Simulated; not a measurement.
# TiC3: a bulk modulus from differences

The cell was found from a proposed guess, not taken from experiment.

Level of theory: DFT PBE, scalar-relativistic, plane waves, PAW. Cutoff 420 eV, Γ-centred 8×8×4 mesh (16-atom cell), Gaussian smearing of 0.01 eV, no spin polarisation.

```yaml
crystal:
  lattice:
    - [4.72929, 0.00000, 0.00000]
    - [0.00000, 4.26082, 0.00000]
    - [0.00000, 0.00000, 10.55013]
  atoms:
    - { symbol: Ti, position: [0.75000, 0.00000, 0.90620] }
    - { symbol: Ti, position: [0.75000, 0.50000, 0.09383] }
    - { symbol: Ti, position: [0.25000, 0.00000, 0.09380] }
    - { symbol: Ti, position: [0.25000, 0.50000, 0.90617] }
    - { symbol: C, position: [0.00000, 0.16544, 0.50000] }
    - { symbol: C, position: [0.75000, 0.33455, 0.49957] }
    - { symbol: C, position: [0.50000, 0.16544, 0.50000] }
    - { symbol: C, position: [0.25000, 0.33455, 0.50043] }
    - { symbol: C, position: [0.00000, 0.83456, 0.50000] }
    - { symbol: C, position: [0.75000, 0.66545, 0.49957] }
    - { symbol: C, position: [0.25000, 0.66545, 0.50043] }
    - { symbol: C, position: [0.50000, 0.83456, 0.50000] }
    - { symbol: C, position: [0.75000, 0.50000, 0.90150] }
    - { symbol: C, position: [0.75000, 0.00000, 0.09848] }
    - { symbol: C, position: [0.25000, 0.50000, 0.09850] }
    - { symbol: C, position: [0.25000, 0.00000, 0.90152] }
```

The cell was set to several volumes, with shape and atoms relaxed at each where symmetry leaves them free. Pressure is positive in compression, and energies count from the lowest row.

```
row  V (Å³/atom)  P (GPa)  ΔE (meV/atom)
  1       11.693     1.01            3.8
  2       12.091     0.61            1.9
  3       12.490        ?              ?
  4       12.888     0.17            0.2
  5       13.287     0.01            0.0
  6       13.686    -0.02            0.0
  7       14.084    -0.05            0.1
  8       14.616    -0.07            0.3
```

Problem. Find B = −V·ΔP/ΔV from rows 4 and 6 and from rows 1 and 2, and from the two its slope B′ and its value B0 at zero pressure.

Solution. Rows 4 and 6 give −(12.888 + 13.686)/2 × (-0.02 − (0.17))/(13.686 − 12.888) = 3.2 GPa at a mean pressure of 0.08 GPa. Rows 1 and 2 give −(11.693 + 12.091)/2 × (0.61 − (1.01))/(12.091 − 11.693) = 12.0 GPa at a mean pressure of 0.81 GPa. So B′ = (12.0 − 3.2)/(0.81 − (0.08)) = 12.05 and B0 = 3.2 − 12.05 × (0.08) = 2.2 GPa. A third-order Birch–Murnaghan fit to all the energies gives B0 = 2.1 GPa and B′ = 22.0.

Problem. Estimate the pressure and energy of row 3.

Solution. From row 5, V0 = 13.287 × (1 + (0.01)/2.2) = 13.347 Å³/atom. Murnaghan's form P = (B0/B′)·[(V0/V)^B′ − 1] gives (2.2/12.05) × [(13.347/12.490)^12.05 − 1] = 0.22 GPa; the computed pressure is 0.34 GPa, so the estimate is off by -0.12 GPa. The work of compression from row 4, with the mean of the two pressures, gives ΔE = 0.2 + (0.22 + 0.17)/2 × (12.888 − 12.490)/160.2 × 1000 = 0.7 meV/atom (1 eV/Å³ = 160.2 GPa); the computed value is 0.8 meV/atom.

Weakly bound directions are ill-defined at this level, which has no dispersion term. All volumes keep the k mesh of the relaxed cell. A later test with randomly moved atoms came back to the same energy, though modes that don't fit the test's cell weren't probed.

The tiny modulus reflects the contact between layers, not the stiffness of the Ti–C or C–C bonds. The coordinates describe rock-salt-like TiC double layers alternating with graphene-like carbon sheets, with a wide gap between them. Compression probably closes this gap first, at little energy cost, until the overlap of closed-shell π density with the carbide surface brings in steep Pauli repulsion. This explains the rapid stiffening and the large B′.

B0 itself is less secure than the agreement between 2.2 and 2.1 GPa suggests. Pressure drops from 0.17 to 0.01 GPa between rows 4 and 5, but only to -0.02 GPa in the next, equal step, so the difference averages over a stiffer and a much softer side. The missing attraction would probably draw the layers together and move equilibrium onto the steeper part of the curve, giving a larger modulus. The results therefore support a soft, strongly anharmonic stacking direction, but say little about in-plane stiffness, which a single hydrostatic modulus cannot isolate.

Wall times with 16 atoms in the input, where recorded: PBE fixed-volume relaxation (7 runs), 95 s to 3.3 min each; PBE cell relaxation (2 runs), 32 s to 3.9 min each. They ran on one thread of AMD EPYC 9R45 (Zen 5). Launch command: `dft run input.yaml --threads 1 --pin off --max-ram 2560MiB --backend cpu --events-out ev --progress --plain --runs-dir out`. This isn't a like-for-like benchmark. The hosts were shared, and the program was a development build.
